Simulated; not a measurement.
**B3Ru2: from a trial structure to a relaxed crystal**

Method: DFT PBE, scalar-relativistic, plane waves, PAW. Cutoff 420 eV, Γ-centred k mesh, Gaussian smearing, no spin polarisation in the final step.

B3Ru2 was placed on the A-type sesquioxide structure type (P-3m1, No. 164), with Ru in place of La, B in place of O, at a guessed volume.

```xyz
5
Lattice="3.2522 0.0000 0.0000 -1.6261 2.8165 0.0000 0.0000 0.0000 5.0599" Properties=species:S:1:pos:R:3 pbc="T T T"
B     0.0000    0.0000    0.0000
B     0.0000    1.8777    3.2636
B     1.6261    0.9388    1.7963
Ru    0.0000    1.8777    1.2397
Ru    1.6261    0.9388    3.8202
```

Cell and atoms relax at zero pressure; the relaxation can't lower the symmetry of the start. After a coarse first stage the cell is made exact in the group found at 0.06 Å.

Energies over the elements count from the elements' standard structures at the same level, with no empirical corrections.

(1) Which crystal results?

(2) What are its volume, energy, density and gap?

## Answers

(1) It keeps P-3m1 (No. 164), but not the shape of the type it started on. Conventional cell: a = 2.949 Å, c = 6.363 Å. B on Wyckoff site a (1 atom of the primitive cell) has 6 Ru at 2.20 Å; B on Wyckoff site d (2 atoms of the primitive cell) is coordinated by 3 B at 1.84 Å and 4 Ru at 2.15–2.23 Å; around Ru lie 7 B at 2.15–2.23 Å.

```cif
data_structure
_symmetry_space_group_name_H-M 'P-3m1'
_symmetry_Int_Tables_number 164
_cell_length_a 2.9493
_cell_length_b 2.9493
_cell_length_c 6.3635
_cell_angle_alpha 90.000
_cell_angle_beta 90.000
_cell_angle_gamma 120.000
_cell_volume 47.93
loop_
_atom_site_label
_atom_site_type_symbol
_atom_site_symmetry_multiplicity
_atom_site_Wyckoff_symbol
_atom_site_fract_x
_atom_site_fract_y
_atom_site_fract_z
_atom_site_occupancy
B1 B 1 a 0.00000 0.00000 0.00000 1
B2 B 2 d 0.33333 0.66667 0.55504 1
Ru1 Ru 2 d 0.33333 0.66667 0.21780 1
```

(2) The volume per atom is 9.59 Å³ and the density is 8.13 g/cm³. The energy over the elements is -0.11 eV/atom and the gap on the 12×12×6 mesh is 0 eV (a metal).

The final run used a 12×12×6 mesh on its 5-atom cell and 0.10 eV smearing. The k mesh leaves about 4 meV/atom of noise in metals. A structure relaxed within its symmetry needn't be a true minimum.

Cost: 3 runs of about 1.5 core-minutes in all, on Intel Xeon Platinum 8259CL (Skylake/Cascade Lake) (shared hosts).